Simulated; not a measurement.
Pb, all-electron reference calculation

This is Pb placed on the sites of the fcc lattice (four-atom cell) (one element), then sheared and rattled.

Method: DFT, PBE, all-electron full-potential LAPW, scalar-relativistic, point nucleus in a development build. Occupations are Fermi–Dirac at 0.15 eV on a coarse k-mesh, 2×2×2 (shift 0.5, 0.5, 0.5 mesh steps); the results hold for that mesh. For a metal, stress, forces and moments on so few k-points can be far from the converged ones. No spin polarisation. Labels count atoms in the order given.

```
Pb
1.0
     5.17039    0.08593    0.10420
     0.08593    5.28780    0.04174
     0.10420    0.04174    5.34058
Pb
4
Direct
  0.81207 0.91289 0.91041
  0.81118 0.42376 0.44139
  0.31229 0.93298 0.40990
  0.30558 0.41288 0.94422
```

Forces in eV/Å:
```
Pb1   0.097 -0.026 -0.132
Pb2  -0.051 -0.060  0.117
Pb3   0.033  0.155 -0.157
Pb4  -0.080 -0.069  0.173
```

Stress (GPa; xx, yy, zz, yz, xz, xy; compression positive): -3.07, -3.05, -1.28, 0.01, 0.87, 0.74.

The pressure is -2.47 GPa and the largest force is 0.223 eV/Å.
